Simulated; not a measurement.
## 4 guesses for SrAgI3 and where they end

Method: DFT PBE, scalar-relativistic, plane waves, PAW. All cells share a 420 eV cutoff and Γ-centred k meshes spaced at most about 0.3 Å⁻¹ (about 0.25 or finer for metals, 2π included). No spin polarisation in the final relaxations.

Each guess was relaxed in cell and atoms at zero pressure, within the symmetry of its start. Temperature and zero-point effects are left out. Coordination counts I atoms around Ag and Sr (those within 1.25 times the shortest such distance or 1.15 times the sum of covalent radii, 1.27 where that leaves under three; a plus sign parts nearer from farther groups; the shortest distance is added where it exceeds 1.18 times the sum of covalent radii).

| guess | made from | start group | V start (Å³/atom) | end group | V end (Å³/atom) | coordination at the end | gap on mesh (eV) | E over the lowest end (meV/atom) |
| --- | --- | --- | --- | --- | --- | --- | --- | --- |
| 1 | random cell | P6/mmm | 45.7 | P6/mmm | 53.9 | Sr 6, Ag 12 from 4.7 Å | 0 | 790 |
| 2 | random cell | P4/mmm | 43.1 | ? | ? | ? | ? | ? |
| 3 | RbInBr3 type | Cm | 41.3 | Cm | 59.1 | Sr 5, Ag 3 | 2.79 | 0 |
| 4 | PrCrO3 type | Pm-3m | 32.1 | Pm-3m (cubic perovskite) | 39.2 | Sr 12 from 4.1 Å, Ag 6 | 0 | 251 |

Guess 2 as it starts:

```
CELL_PARAMETERS angstrom
5.40658 0.00000 0.00000
0.00000 5.40658 0.00000
0.00000 0.00000 7.36965
ATOMIC_POSITIONS crystal
Sr 0.00000 0.00000 0.50000
Ag 0.00000 0.00000 0.00000
I 0.50000 0.50000 0.50000
I 0.50000 0.00000 0.00000
I 0.00000 0.50000 0.00000
```

Question: Fill in the missing row: what does this guess relax into, and where does it rank?

Answer: It ends in space group P4/mmm (No. 123), with a = 5.526 Å, c = 6.704 Å, 40.9 Å³/atom and no gap. It lies 0.40 eV/atom over the lowest end, above guess 4 and below guess 1. Counting I atoms around Ag and Sr, this end has Sr 4+8, Ag 4 and the lowest (guess 3) has Sr 5, Ag 3.

```cif
data_structure
_symmetry_space_group_name_H-M 'P4/mmm'
_symmetry_Int_Tables_number 123
_cell_length_a 5.5259
_cell_length_b 5.5259
_cell_length_c 6.7037
_cell_angle_alpha 90.000
_cell_angle_beta 90.000
_cell_angle_gamma 90.000
_cell_volume 204.70
loop_
_atom_site_label
_atom_site_type_symbol
_atom_site_symmetry_multiplicity
_atom_site_Wyckoff_symbol
_atom_site_fract_x
_atom_site_fract_y
_atom_site_fract_z
_atom_site_occupancy
Sr1 Sr 1 b 0.00000 0.00000 0.50000 1
Ag1 Ag 1 a 0.00000 0.00000 0.00000 1
I1 I 1 d 0.50000 0.50000 0.50000 1
I2 I 2 f 0.50000 0.00000 0.00000 1
```

The zero of energy is the elements' standard structures at the same level; no fitted shifts are applied.

Question: Is the lowest end bound against the elements?

Answer: Yes: its formation energy is −1.025 eV/atom. Whether it is stable depends on the other phases of the system, which aren't compared here.

Spin–orbit coupling, which can matter for I, is left out. Kohn–Sham gaps at this level usually fall short of measured ones. The missing spin–orbit coupling can work the other way here. The zero gap of Pm-3m may come from the functional, which often closes small gaps. A magnetic state wasn't ruled out in cells without spin, among them P6/mmm. The reference form of I is held partly by dispersion forces, which this level lacks. Cells relaxed within their symmetry can be saddle points. A lower structure may well exist outside this small set. Some candidate types were left out of the draw beforehand, so a known form may be missing.

Cost: 4 of the runs behind this (PBE cell relaxation; inputs of 5 atoms) took 54 s to 2.1 min of wall time each, on one thread of Intel Xeon Platinum 8259CL (Skylake/Cascade Lake). Launch command: `dft run input.yaml --threads 1 --pin off --max-ram 2560MiB --backend cpu --events-out ev --progress --plain --runs-dir out`. The hosts were shared with other jobs. The program was a development build.
